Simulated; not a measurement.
input.yaml

```yaml
crystal:
  lattice:
    - [-2.3588617029, 2.3588617029, 2.3588617029]
    - [2.3588617029, -2.3588617029, 2.3588617029]
    - [2.3588617029, 2.3588617029, -2.3588617029]
  atoms:
    - { symbol: Sr, position: [0.0, 0.0, 0.0] }
hamiltonian:
  xc: revpbe
  pseudopotentials:
    kind: paw
    paw:
      Sr: "pseudopotentials/Sr.paw"
basis:
  ecutwfc: 420
  fft_grid_basis: typed
kpoints:
  mp_grid: { grid: [10, 10, 10], shift: [0, 0, 0] }
magnetization:
  spin_polarized: false
scf:
  occupations: { method: fermi_dirac, width: 0.1 }
  lower_state_search: "off"
output:
  stress: true
```

Output

```
Engine: dft, aarch64-unknown-linux-gnu
Pseudopotentials: kind: paw
Pseudopotential: Sr, paw, valence charge 10, recommended cutoff 420 eV (normal) 
Functional definition: revPBE
  parameter kappa = 1.245
  parameter beta = 0.06672455060314922
  exchange = pbe_x(kappa = kappa, mu = beta*pi^2/3)
  correlation = pbe_c(beta = beta)
Crystal: 1 atoms, lattice volume = 52.501 Å³
Basis set: ecut = 420 eV, 1055 PW (Γ)
Bands: 9, of which v1, the nominal top of the filled ones, is band 5 counted from 1 (4 counted from 0)
Symmetry: 48 space group operations
Space group: Im-3m (ITA 229), of the structure as read, at distance tolerance 3.7e-5 Å
k-points: 47 of 1000
Non-local potential: Sr, projectors of the file, l = 0: 3, l = 1: 2, l = 2: 2
PAW form: soft (Blöchl's): semilocal exchange-correlation on the pseudo side does not see the compensation charge
PAW frozen core: Sr, regenerated for the run's functional, and the local potential with it (the file was generated under x = pbe(κ = 0.804, μ = 0.2195149727645171), c = pbe(β = 0.06672455060314922))
PAW one-centre angular grid: Sr, 110 points (default); XC on 64 Gauss nodes
Initial density: superposition of atomic densities (neutral atoms: chi_scale 0, normalization atom), corrected by the library's trained network
Initial wavefunctions: pseudopotential atomic-orbital guess
Functional: x = revpbe(κ = 1.245, μ = 0.2195149727645171), c = pbe(β = 0.06672455060314922)
SCF iter   1: F=—  HF=-3549.071755 eV  |F-HF|=—  |Δ(HF+E_count)|=         —  Δρ=1.37e-3  dr2=7.45e-4  ethr=1.77e-3  ⟨swp⟩=6.7  Hψ=3692  notcnv=0
SCF iter   2: F=—  HF=-3549.072841 eV  |F-HF|=—  |Δ(HF+E_count)|=   1.09e-3  Δρ=9.33e-4  dr2=3.56e-4  ethr=7.45e-6  ⟨swp⟩=2.5  Hψ=1060  notcnv=0
SCF iter   3: F=—  HF=-3549.073214 eV  |F-HF|=—  |Δ(HF+E_count)|=   3.73e-4  Δρ=3.02e-4  dr2=2.71e-5  ethr=3.56e-6  ⟨swp⟩=2.4  Hψ=635  notcnv=0
SCF iter   4: F=—  HF=-3549.073216 eV  |F-HF|=—  |Δ(HF+E_count)|=   1.88e-6  Δρ=9.62e-5  dr2=5.53e-6  ethr=2.71e-7  ⟨swp⟩=1.0  Hψ=423  notcnv=0
SCF iter   5: F=—  HF=-3549.073216 eV  |F-HF|=—  |Δ(HF+E_count)|=   7.23e-8  Δρ=2.54e-5  dr2=2.29e-7  ethr=5.53e-8  ⟨swp⟩=2.0  Hψ=483  notcnv=0
SCF iter   6: F=-3549.073216 eV  HF=-3549.073216 eV  |F-HF|=4.10e-9  |Δ(HF+E_count)|=   4.96e-8  Δρ=8.34e-6  dr2=1.73e-8  ethr=1.00e-9  ⟨swp⟩=5.0  Hψ=1548  notcnv=0
SCF 1 converged in 6 iterations: F = -3549.073216 eV  dr2 = 1.73e-8
SCF converged after 6 iterations
Free energy (F): -3549.073216 eV
Harris-Foulkes:  -3549.073216 eV  (|F-HF|=4.10e-9)
Internal energy: -3549.031226 eV  (E = F + TS)
E sigma→0 (E₀):  -3549.052221 eV
Entropy (-TS):   -0.041989 eV (-41.989 meV/atom)
Fermi energy:    5.454693 eV
--- Per-component energies (eV) ---
  E_band       = -131.753348
  E_kinetic    = 242.136693
  E_local      = -757.427973  (includes V_loc(G=0)·N_el)
  E_nonlocal   = 202.035003
  E_hartree    = 190.663949
  E_xc         = -171.924679
  E_vxc        = -159.674444  (∫ρ·V_xc dr)
  E_paw        = -2699.074712  (= ΣΔE_a)
  E_vpaw       = -40.152345  (= ΣTr[D̂ρ^β])
  E_aug_tail   = -0.000001  (compensation charges beyond the density's cutoff)
  E_ewald      = -555.391520
  E_core_change = -0.047986  (= ΣΔE_core)
  E_smearing   = -0.041989  (= −TS)
  E_closure    = 0.000000  (closes the sum)
  Σ components = -3549.073216   (vs F -3549.073216, Δ=0.00e0)
--- Stress (GPa, compression-positive) ---
        1.013546       0.000000       0.000000
       -0.000000       1.013546       0.000000
        0.000000       0.000000       1.013546
  P = ⅓ Tr σ = 1.0135 GPa (10.135 kbar)
```

The revPBE equation of state behind this needed 0.59 s of wall time on 2 threads (processor not recorded). The program was a development build.
